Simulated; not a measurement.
Kick test of a cell of Mg3Cd2O5

The cell was found from a structure generator's guess, not taken from experiment.

Level of theory: DFT PBE, scalar-relativistic, plane waves, PAW. Plane waves to 420 eV, a k mesh through Γ of 12×12×12 on the computed 10-atom cell and Gaussian smearing (0.02 eV); no spin polarisation.

The cell below (10 atoms, space group R-3m (No. 166)) is relaxed within its symmetry.

```
Mg Cd O
1.0
     1.56862    0.90565   13.12448
    -1.56862    0.90565   13.12448
     0.00000   -1.81129   13.12448
Mg Cd O
3 2 5
Direct
  0.39493 0.39493 0.39493
  0.00000 0.00000 0.00000
  0.60507 0.60507 0.60507
  0.20402 0.20402 0.20402
  0.79598 0.79598 0.79598
  0.69738 0.69738 0.69738
  0.30262 0.30262 0.30262
  0.90914 0.90914 0.90914
  0.50000 0.50000 0.50000
  0.09086 0.09086 0.09086
```

For the test it was strained at random (σ = 1.5 % a component), the atoms were moved at random (σ = 0.15 Å), and all was relaxed again on a coarse 6×6×6 mesh (in the run’s order of axes) with 0.10 eV smearing, with no symmetry imposed.

Question: Does it come back?

Answer: It returns, within 1 meV/atom of the unmoved cell on that mesh and with the same symmetry when read at 0.1 Å. So it is stable against the distortions that fit this cell and that this random move excites. Modes that don't fit the cell aren't tested.

Wall-clock times with 10 atoms in the input, where recorded: PBE single point, 7.2 s; PBE cell relaxation (2 runs), 2.9 to 5 min each. They ran on 4 threads of Intel Xeon at 2.5 GHz (Skylake/Cascade Lake). This isn't a like-for-like benchmark. The hosts were shared, so the times are rough. The program was a development build.
